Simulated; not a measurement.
MgF$_{2}$ (fluorite type), DFT, PBE, norm-conserving pseudopotentials, the program's default files, scalar-relativistic, on 1 thread of Intel(R) Xeon(R) Platinum 8488C (Sapphire Rapids) (shared host).

Command: `dft run input.yaml --threads 1 --pin off --max-ram 3072MiB --backend cpu --events-out ev --progress --plain --runs-dir out`

```yaml
crystal:
  lattice:
    - [0.0, 2.3951456142, 2.3951456142]
    - [2.3951456142, 0.0, 2.3951456142]
    - [2.3951456142, 2.3951456142, 0.0]
  atoms:
    - { symbol: Mg, position: [0.0, 0.0, 0.0] }
    - { symbol: F, position: [0.25, 0.25, 0.25] }
    - { symbol: F, position: [0.75, 0.75, 0.75] }
kpoints:
  mp_grid: { grid: [11, 11, 11] }
scf:
  occupations: { method: fermi_dirac, width: 0.08 }
hamiltonian:
  xc: pbe
  pseudopotentials: { kind: nc }
output:
  forces: true
  stress: true
  eigenvalues: true
```

Question: How large is the problem that the program sets up?

Answer: 56 irreducible k-points, 2975 plane waves at Γ, 16 bands.

Question: About how long does it take?

Answer: 4.6 s of wall time for 8 SCF iterations. Times on shared machines scatter by tens of per cent.
